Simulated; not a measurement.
The elements of this relaxed trial crystal are hidden behind letters.

```
lattice vectors (Å)
   3.9774    0.0000    0.0000
   0.0000    3.9774    0.0000
   0.0000    0.0000   17.0262
fractional positions
X 0.5000 0.5000 0.5000
Z 0.0000 0.0000 0.6562
Z 0.5000 0.5000 0.8281
Z 0.0000 0.0000 0.0000
Z 0.5000 0.5000 0.1719
Z 0.0000 0.0000 0.3438
Q 0.5000 0.0000 0.7421
Q 0.0000 0.5000 0.9140
Q 0.5000 0.0000 0.0860
Q 0.0000 0.5000 0.2579
Q 0.5000 0.0000 0.4304
Q 0.0000 0.5000 0.5696
```

Level of theory: DFT PBE, scalar-relativistic, plane waves, PAW. The final run on the 12-atom cell used 420 eV, a Γ-centred 8×8×2 mesh, 0.02 eV smearing and no spin polarisation.

| Property | Result |
| --- | --- |
| Space group | P-4m2 (No. 115) |
| Conventional cell | a = 3.977 Å, c = 17.026 Å |
| Volume per atom | 22.45 Å³ |
| Density | 4.99 g/cm³ |
| Formation energy | −0.709 eV/atom |
| Gap on the 8×8×2 mesh of the 12-atom cell | 1.45 eV |

Energies are uncorrected and count from the elements' standard states at the same level.

Problem. X is an s-block element of period 2, Z is a d-block element of period 4 and Q is a p-block element of period 4. Which elements are they?

Solution. X = Be, Z = Zn, Q = Se, so the formula is BeZn5Se6. Density times volume gives a mean mass of 4.99 × 22.45/1.6605 = 67.5 u per atom, and this set has 67.5 u. Be is surrounded by 4 Se at 2.31 Å; around Zn on a site of symmetry 2mm lie 4 Se at 2.47–2.48 Å; around Se on its first site lie 4 Zn at 2.47 Å; 4 more sites not described. Other sets within the hints have nearly the same mass, so mass alone doesn't settle it; this one was computed.

Kohn–Sham gaps at this level usually fall short of measured ones. A structure relaxed within its symmetry needn't be a true minimum.

Wall-clock times with 12 atoms in the input, where recorded: PBE single point, 31 s; PBE cell relaxation (2 runs), 3.1 to 10 min each. They ran on one thread of Intel Xeon at 2.5 GHz (Skylake/Cascade Lake). Launch command: `dft run input.yaml --threads 1 --pin off --max-ram 2560MiB --backend cpu --events-out ev --progress --plain --runs-dir out`. Each time covers all that its run computed. The hosts were shared, so the times are rough. The program was a development build.
